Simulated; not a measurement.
Below is a relaxed structure of SiAs. The cell was found from a structure generator's guess, not taken from experiment.

Computed with DFT PBE, scalar-relativistic, plane waves, PAW. Cutoff 420 eV, Γ-centred mesh, Gaussian smearing, no spin polarisation.

```cif
data_structure
_symmetry_space_group_name_H-M 'P 1'
_symmetry_Int_Tables_number 1
_cell_length_a 6.8293
_cell_length_b 6.8293
_cell_length_c 6.8293
_cell_angle_alpha 36.351
_cell_angle_beta 36.351
_cell_angle_gamma 36.351
_cell_volume 100.15
loop_
_atom_site_label
_atom_site_type_symbol
_atom_site_fract_x
_atom_site_fract_y
_atom_site_fract_z
_atom_site_occupancy
Si1 Si 0.87950 0.87950 0.87950 1
Si2 Si 0.12050 0.12050 0.12050 1
As1 As 0.24797 0.24797 0.24797 1
As2 As 0.75203 0.75203 0.75203 1
```

Energies over the elements count from the elements' standard structures at the same level, with no fitted energy shifts.

Question: Find its symmetry and describe it.

Answer: R-3m (No. 166). Conventional cell: a = 4.261 Å, c = 19.113 Å. Si has 4 As at 2.44–2.55 Å and 3 Si at 3.03 Å; around As lie 4 Si at 2.44–2.55 Å.

Question: How far does it lie from the elements in energy?

Answer: +0.23 eV/atom. A positive value: parting into the elements would lower its energy.

Question: Is it a metal?

Answer: Yes, bands cross the Fermi level on the 12×12×12 mesh.

Question: From what recipe could a structure generator have reached it?

Answer: One such recipe: ordered vacancies on the cation sites of antifluorite (R-3m, No. 166). Other recipes can lead to the same cell.

The last run used a 12×12×12 mesh for its 4-atom cell and Gaussian smearing of 0.10 eV. Weakly bound directions are ill-defined at this level, which has no dispersion term. The reference form of As is held partly by dispersion forces, which this level lacks. A structure relaxed within its symmetry needn't be a true minimum.

Wall time of the runs with 4 atoms in the input, where recorded: PBE single point, 7.3 s; PBE cell relaxation (2 runs), 47 s to 4.7 min each. They ran on one thread of AMD EPYC (Zen 3). Launch command: `dft run input.yaml --threads 1 --pin off --max-ram 2560MiB --backend cpu --events-out ev --progress --plain --runs-dir out`. Each time covers all that its run computed. The hosts were shared, so the times are rough. The program was a development build.
